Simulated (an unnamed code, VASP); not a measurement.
**Two plane-wave programs on Co**

The input INCAR:

```
SYSTEM = Co
PREC = Accurate
ENCUT = 520
EDIFF = 1E-6
ISMEAR = -1
SIGMA = 0.1
LREAL = .FALSE.
LASPH = .TRUE.
NELM = 100
ALGO = Normal
ISIF = 2
LWAVE = .FALSE.
LCHARG = .FALSE.
GGA = RP
NBANDS = 10
```

Contents of KPOINTS:

```
regular mesh
0
G
  18 18 18
  0 0 0
```

POSCAR

```
Co
1.0
   -1.4480604489      1.4480604489      1.4480604489
    1.4480604489     -1.4480604489      1.4480604489
    1.4480604489      1.4480604489     -1.4480604489
Co
1
Direct
    0.0000000000      0.0000000000      0.0000000000
```

Input for the unnamed code:

```yaml
crystal:
  lattice:
    - [-1.4480604489, 1.4480604489, 1.4480604489]
    - [1.4480604489, -1.4480604489, 1.4480604489]
    - [1.4480604489, 1.4480604489, -1.4480604489]
  atoms:
    - { symbol: Co, position: [0.0, 0.0, 0.0] }
hamiltonian:
  xc: rpbe
  pseudopotentials:
    kind: paw
    paw:
      Co: "pseudopotentials/Co.paw"
basis:
  ecutwfc: 420
  fft_grid_basis: typed
kpoints:
  mp_grid: { grid: [18, 18, 18], shift: [0, 0, 0] }
magnetization:
  spin_polarized: false
scf:
  occupations: { method: fermi_dirac, width: 0.1 }
  lower_state_search: "off"
output:
  stress: true
```

Alike in both runs: task single point; functional RPBE; k mesh 18 × 18 × 18; occupations fermi-dirac, width 0.1 eV; no spin polarisation.

```csv
,VASP,unnamed code
version,VASP 6.6.1,unnamed code
potentials or method,"VASP PAW PBE potentials, release 64 (Co)","plane waves (420 eV) with PAW, scalar-relativistic"
plane-wave cutoff (eV),520,420
valence electrons in the cell,9,17
```

```csv
,VASP,unnamed code,unnamed code less VASP
pressure (GPa),-18.6,-18.7,-0.04
```

The functional is the same, so the differences come from potentials, cutoffs and numerics. The two sets of potentials don't hold the same shells in valence.

Caveats: so large a pressure means that the cell lies far from this level's equilibrium, or that cutoff or potentials fall short (VASP); the potentials were made for another functional, which shifts forces and pressure (VASP); the run has no spin polarisation. Spin polarisation is off, so any magnetic state and its effect on volume and gap are missing.

How long it took:

|  | unnamed code | VASP |
| --- | --- | --- |
| wall time | 1.1 s | not given |
| run on | 2 threads | 1 core |
| processor | Arm Neoverse V1 | Intel Xeon Platinum 8259CL (Skylake/Cascade Lake) |
| launch command | `dft run input.yaml --threads 2 --pin off --max-ram 5120MiB --backend cpu --events-out ev --progress --plain --runs-dir out` | `mpirun -np 1 vasp_std > vasp.out` |

Each run was timed once on a host shared with other jobs, which can slow it. A run may also have computed things that aren't shown. The unnamed code was a development build. These times show the scale of the cost.
